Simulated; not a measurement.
A plane-wave DFT run (scalar-relativistic PAW potentials unless the input names others): input and command.

```yaml
crystal:
  lattice:
    - [4.3580899251, 0.0, 0.0]
    - [-2.1790449626, 3.7742165871, 0.0]
    - [0.0, 0.0, 10.6459887409]
  atoms:
    - { symbol: In, position: [0.0, 0.0, 0.0] }
    - { symbol: Te, position: [0.6666666667, 0.3333333333, 0.1666666667] }
    - { symbol: In, position: [0.3333333333, 0.6666666667, 0.3333333333] }
    - { symbol: Te, position: [0.0, 0.0, 0.5] }
    - { symbol: In, position: [0.6666666667, 0.3333333333, 0.6666666667] }
    - { symbol: Te, position: [0.3333333333, 0.6666666667, 0.8333333333] }
basis:
  ecutwfc: 420
kpoints:
  mp_grid: { grid: [15, 15, 5] }
hamiltonian:
  xc: pbesol
scf:
  occupations: { method: gaussian, width: 0.1 }
output:
  forces: true
  eigenvalues: true
  stress: true
```

```bash
dft run input.yaml --threads 1 --pin off --max-ram 2560MiB --backend cpu --events-out ev --progress --plain --runs-dir out
```

Abridged log:
```
Pseudopotentials: kind: paw
Pseudopotential: In, paw, valence charge 13, recommended cutoff 420 eV (normal)
Pseudopotential: Te, paw, valence charge 16, recommended cutoff 420 eV (normal)
Functional definition: PBEsol
Crystal: 6 atoms, lattice volume = 175.109 Å³
Basis set: ecut = 420 eV, 3437 PW (Γ), exchange–correlation on 60×60×144 points (8 copies of the dense FFT grid, shifted against one another)
Bands: 53, of which v1, the nominal top of the filled ones, is band 44 counted from 1 (43 counted from 0)
Symmetry: 36 space group operations
Space group: R-3m (ITA 166), of the structure as read, at distance tolerance 5.6e-5 Å
k-points: 119 of 1125
Initial density: superposition of atomic densities (neutral atoms: chi_scale 0, normalization atom), corrected by the library's trained network
Initial wavefunctions: pseudopotential atomic-orbital guess
Functional: x = pbesol(κ = 0.804, μ = 0.12345679), c = pbesol(β = 0.046)
SCF iter   1: F=—  HF=-37282.499262 eV  |F-HF|=—  |Δ(HF+E_count)|=         —  Δρ=2.85e-3  dr2=1.92e-2  ethr=1.77e-3  ⟨swp⟩=7.5  Hψ=25022  notcnv=0  defer=33
SCF iter   2: F=—  HF=-37282.487667 eV  |F-HF|=—  |Δ(HF+E_count)|=   1.16e-2  Δρ=1.90e-3  dr2=9.11e-3  ethr=2.21e-5  ⟨swp⟩=2.0  Hψ=10215  notcnv=0  defer=41
SCF iter   3: F=—  HF=-37282.486452 eV  |F-HF|=—  |Δ(HF+E_count)|=   1.21e-3  Δρ=1.15e-3  dr2=1.44e-3  ethr=1.05e-5  ⟨swp⟩=2.0  Hψ=11148  notcnv=0  defer=41
SCF iter   4: F=—  HF=-37282.485392 eV  |F-HF|=—  |Δ(HF+E_count)|=   1.06e-3  Δρ=2.46e-4  dr2=1.25e-4  ethr=1.66e-6  ⟨swp⟩=2.0  Hψ=11144  notcnv=0  defer=41
SCF iter   5: F=—  HF=-37282.485422 eV  |F-HF|=—  |Δ(HF+E_count)|=   3.06e-5  Δρ=7.93e-5  dr2=1.84e-5  ethr=1.43e-7  ⟨swp⟩=2.2  Hψ=9046  notcnv=0  defer=41
SCF iter   6: F=—  HF=-37282.485374 eV  |F-HF|=—  |Δ(HF+E_count)|=   4.82e-5  Δρ=2.92e-5  dr2=2.17e-6  ethr=2.11e-8  ⟨swp⟩=2.1  Hψ=7440  notcnv=0  defer=41
SCF iter   7: F=—  HF=-37282.485375 eV  |F-HF|=—  |Δ(HF+E_count)|=   5.55e-7  Δρ=2.66e-5  dr2=9.56e-7  ethr=2.49e-9  ⟨swp⟩=2.3  Hψ=8274  notcnv=0  defer=41
SCF iter   8: F=-37282.485374 eV  HF=-37282.485374 eV  |F-HF|=8.92e-8  |Δ(HF+E_count)|=   5.14e-7  Δρ=7.10e-6  dr2=7.14e-8  ethr=1.15e-10  ⟨swp⟩=8.9  Hψ=33924  notcnv=0
SCF 1 converged in 8 iterations: F = -37282.485374 eV  dr2 = 7.14e-8
SCF converged after 8 iterations
Free energy (F): -37282.485374 eV
Harris-Foulkes:  -37282.485374 eV  (|F-HF|=8.92e-8)
Internal energy: -37282.469184 eV  (E = F + TS)
E sigma→0 (E₀):  -37282.477279 eV
Entropy (-TS):   -0.016190 eV (-2.698 meV/atom)
Fermi energy:    9.760758 eV
--- Forces (eV/Å), atoms counted from 1 ---
  atom   1  In     0.00000000     0.00000000     0.00000000
  atom   2  Te     0.00000000     0.00000000     0.00000000
  atom   3  In     0.00000000     0.00000000     0.00000000
  atom   4  Te     0.00000000     0.00000000     0.00000000
  atom   5  In     0.00000000     0.00000000     0.00000000
  atom   6  Te     0.00000000     0.00000000     0.00000000
--- Stress (GPa, compression-positive) ---
        0.038466       0.000000       0.000000
        0.000000       0.038466       0.000000
        0.000000       0.000000       0.102651
  P = ⅓ Tr σ = 0.0599 GPa (0.599 kbar)
```

Apart from outputs, empty bands and the relaxation, which only the reference makes, the input differs from a reference run on usual settings in kpoints.mp_grid.grid: [12, 12, 4] → [15, 15, 5]. The reference, at the same geometry, ended its own course with pressure 0.02 GPa, largest force 0.000 eV/Å, no gap on the mesh. This run converged in 8 SCF iterations with an energy at zero smearing 2.22 meV/atom above the reference's, pressure 0.06 GPa, largest force 0.000 eV/Å, no gap on the mesh.

The run took 51 s on 1 thread of Arm Neoverse V2, with other jobs on the host, peak memory 0.89 GiB.